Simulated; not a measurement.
A relaxed cell of Al is given with its symmetry left out. The cell was found from a structure generator's guess, not taken from experiment.

All numbers below come from DFT PBE, scalar-relativistic, plane waves, PAW. Cutoff 420 eV, Γ-centred mesh, Gaussian smearing, no spin polarisation.

```
Al
1.0
    -2.59227    2.59227    2.59227
     2.59227   -2.59227    2.59227
     2.59227    2.59227   -2.59227
Al
3
Direct
  0.50000 0.00000 0.50000
  0.50000 0.50000 0.00000
  0.00000 0.50000 0.50000
```

Energies count from the standard state of Al at the same level.

Problem. Find its symmetry and describe it.

Solution. Im-3m (No. 229). Conventional cell: a = 5.185 Å. Al has 4 Al at 2.59 Å.

Problem. How far does it lie from the standard state of Al?

Solution. +0.55 eV/atom. It lies above the standard state, so it could only be metastable.

Problem. Is it a metal?

Solution. Yes, bands cross the Fermi level on the 12×12×12 mesh.

Problem. From what recipe could a structure generator have reached it?

Solution. One such recipe: 4-connected net of one element (Im-3m, No. 229). Other recipes can lead to the same cell.

The last run used a 12×12×12 mesh for its 3-atom cell and Gaussian smearing of 0.10 eV. A structure relaxed within its symmetry needn't be a true minimum. Another cell of Al relaxed alike, in P6_3/mmc, lies 0.52 eV/atom lower, so this cell isn't the stable form at this level.

Wall times, where recorded: PBE single point (3 atoms), 0.73 s; PBE cell relaxation (3 runs, 2 to 3 atoms), 3.5 s to 4.8 min each. They ran on one thread of Arm Neoverse V1 or Intel Xeon Platinum 8259CL (Skylake/Cascade Lake). The times give a sense of scale, and aren't a controlled comparison. The hosts were shared with other jobs. The program was a development build.
